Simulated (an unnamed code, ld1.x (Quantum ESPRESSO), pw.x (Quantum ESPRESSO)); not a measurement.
## pw.x on diamond Ta: one setting changed

Potential: norm-conserving Troullier–Martins (Kleinman–Bylander form), ld1.x (Quantum ESPRESSO) 7.5, LDA (PW92); core [Xe] 4f14, reference 5d3 6s2 6p0; waves: 6p (bound, empty): rc 3.00 bohr; 5d (bound): rc 2.22 bohr; 6s (bound): rc 2.60 bohr; local part: the s channel; core correction: none.

The reference run (k-mesh 8³, cutoffs 45/180 Ry, Fermi–Dirac 0.01 Ry, mixing_beta 0.4, conv_thr 1e-9, no spin) gives -0.61 GPa at 26.138 Å³/atom, where all-electron LAPW gives -0.04 GPa. This run, with its own iteration cap, changes tot_charge to 3, a wrong or extreme entry chosen on purpose.

```
&control
  calculation='scf', prefix='x', pseudo_dir='./', outdir='./tmp', tstress=.true., disk_io='none'
/
&system
  ibrav=0, nat=2, ntyp=1, ecutwfc=45, ecutrho=180, nbnd=12,
  occupations='smearing', smearing='fd', degauss=0.01, tot_charge=3
/
&electrons
  conv_thr=1e-09, mixing_beta=0.4, electron_maxstep=70
/
ATOMIC_SPECIES
Ta 1.0 Ta.UPF
CELL_PARAMETERS angstrom
  0.00000000 2.96772816 2.96772816
  2.96772816 0.00000000 2.96772816
  2.96772816 2.96772816 0.00000000
ATOMIC_POSITIONS crystal
Ta 0.0000 0.0000 0.0000
Ta 0.2500 0.2500 0.2500
K_POINTS automatic
8 8 8 0 0 0
```

```bash
pw.x < Ta.scf.in > Ta.scf.out
```

**Question.** How does the run end?

**Answer.** It converges in 11 iterations; the free energy moves by -9.20 eV/atom and the pressure by -88.16 GPa. The cell is charged against a uniform background, so energy and pressure depend on the zero of the potential and are not those of the crystal.

```
Message from routine setup:
     using ibrav=0 with symmetry is DISCOURAGED, use correct ibrav instead
     lattice parameter (alat)  =       7.9312  a.u.
     unit-cell volume          =     352.7759 (a.u.)^3
     number of electrons       =         7.00
     number of Kohn-Sham states=           12
     kinetic-energy cutoff     =      45.0000  Ry
     charge density cutoff     =     180.0000  Ry
     scf convergence threshold =      1.0E-09
     Exchange-correlation= PW
     number of k points=    29  Fermi-Dirac smearing, width (Ry)=  0.0100
     iteration #  1     ecut=    45.00 Ry     beta= 0.40
     total energy              =     -21.43814532 Ry
     estimated scf accuracy    <       0.12190673 Ry
     iteration #  2     ecut=    45.00 Ry     beta= 0.40
     total energy              =     -21.43186195 Ry
     estimated scf accuracy    <       0.02910675 Ry
     iteration #  3     ecut=    45.00 Ry     beta= 0.40
     total energy              =     -21.43589141 Ry
     estimated scf accuracy    <       0.00068376 Ry
     [... 5 iterations left out ...]
     iteration #  9     ecut=    45.00 Ry     beta= 0.40
     total energy              =     -21.43614499 Ry
     estimated scf accuracy    <       0.00000006 Ry
     iteration # 10     ecut=    45.00 Ry     beta= 0.40
     total energy              =     -21.43614499 Ry
     estimated scf accuracy    <          2.7E-09 Ry
     iteration # 11     ecut=    45.00 Ry     beta= 0.40
     the Fermi energy is     5.7630 ev
!    total energy              =     -21.43614499 Ry
     estimated scf accuracy    <          1.1E-10 Ry
     smearing contrib. (-TS)   =      -0.02203536 Ry
     The total energy is F=E-TS. E is the sum of the following terms:
     one-electron contribution =       5.35473060 Ry
     hartree contribution      =       1.05694411 Ry
     xc contribution           =      -3.81271260 Ry
     ewald contribution        =     -24.01307174 Ry
     convergence has been achieved in  11 iterations
          total   stress  (Ry/bohr**3)                   (kbar)     P=     -887.70
     Message from routine punch:
     Nothing written, as per user request (disk_io='none')
```

The run took about 8.1 s on one core of a shared host (Neoverse-V2, 96 threads, 377 GiB, load 14).
